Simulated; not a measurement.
Method: DFT PBE, scalar-relativistic, plane waves, PAW, and for the lanthanide a 4f-in-core norm-conserving potential. All cells share a 690 eV cutoff and Γ-centred k meshes spaced at most about 0.3 Å⁻¹ (about 0.25 or finer for metals, 2π included). No spin polarisation.

Temperature and zero-point effects are left out.

Compare these two cells of Li4TmGe, each relaxed at this level.

A.

```
CELL_PARAMETERS angstrom
5.27223 0.00000 0.00000
-2.63612 4.56589 0.00000
0.00000 0.00000 4.55809
ATOMIC_POSITIONS crystal
Li 0.33333 0.66667 0.00000
Li 0.68222 0.84111 0.50000
Li 0.15889 0.84111 0.50000
Li 0.15889 0.31778 0.50000
Tm 0.66667 0.33333 0.00000
Ge 0.00000 0.00000 0.00000
```

B.

```
CELL_PARAMETERS angstrom
4.62951 0.00000 0.00000
-2.31475 4.00927 0.00000
0.00000 0.00000 5.90226
ATOMIC_POSITIONS crystal
Li 0.33333 0.66667 0.20863
Li 0.33333 0.66667 0.79137
Li 0.66667 0.33333 0.79137
Li 0.66667 0.33333 0.20863
Tm 0.00000 0.00000 0.50000
Ge 0.00000 0.00000 0.00000
```

Question: Which would you expect to be lower, and how large is the difference?

Answer: B is lower, by 12 meV/atom. A has space group P-6m2 (No. 187), 18.3 Å³/atom and no gap on its mesh; B has space group P6/mmm (No. 191), 18.3 Å³/atom and no gap. Counting Li or Tm atoms around Ge (for each partner element, those within 1.25 times its shortest distance or 1.15 times the sum of covalent radii, where it is the nearest in units of that sum or under 1.3; a plus sign parts groups by distance over the sum of covalent radii), A has Ge 12 and B has Ge 2+12. In A, Li on a site of symmetry -6m2 has 6 Li at 2.78 Å, 3 Ge at 3.04 Å and 3 Tm at 3.04 Å; Tm has 3 Ge at 3.04 Å, 3 Li at 3.04 Å and 12 Li at 3.49 Å; Ge has 6 Li at 2.70 Å, 3 Li at 3.04 Å and 3 Tm at 3.04 Å; 1 more site not described. In B, around Li lie 1 Li at 2.46 Å, 3 Li at 2.67 Å, 3 Ge at 2.94 Å and 3 Tm at 3.18 Å; Tm is surrounded by 2 Ge at 2.95 Å and 12 Li at 3.18 Å; Ge is surrounded by 12 Li at 2.94 Å and 2 Tm at 2.95 Å. Both come from invented guesses. The lowest form computed isn't among them: it has space group Cmmm (No. 65), 19.7 Å³/atom and lies 6 meV/atom below the best shown.

For metals, differences of a few meV/atom aren't resolved. Cells relaxed within their symmetry can be saddle points. Some candidate types were left out of the draw beforehand, so a known form may be missing.

The lanthanide is trivalent by construction, without f bands, f moments or other valences.
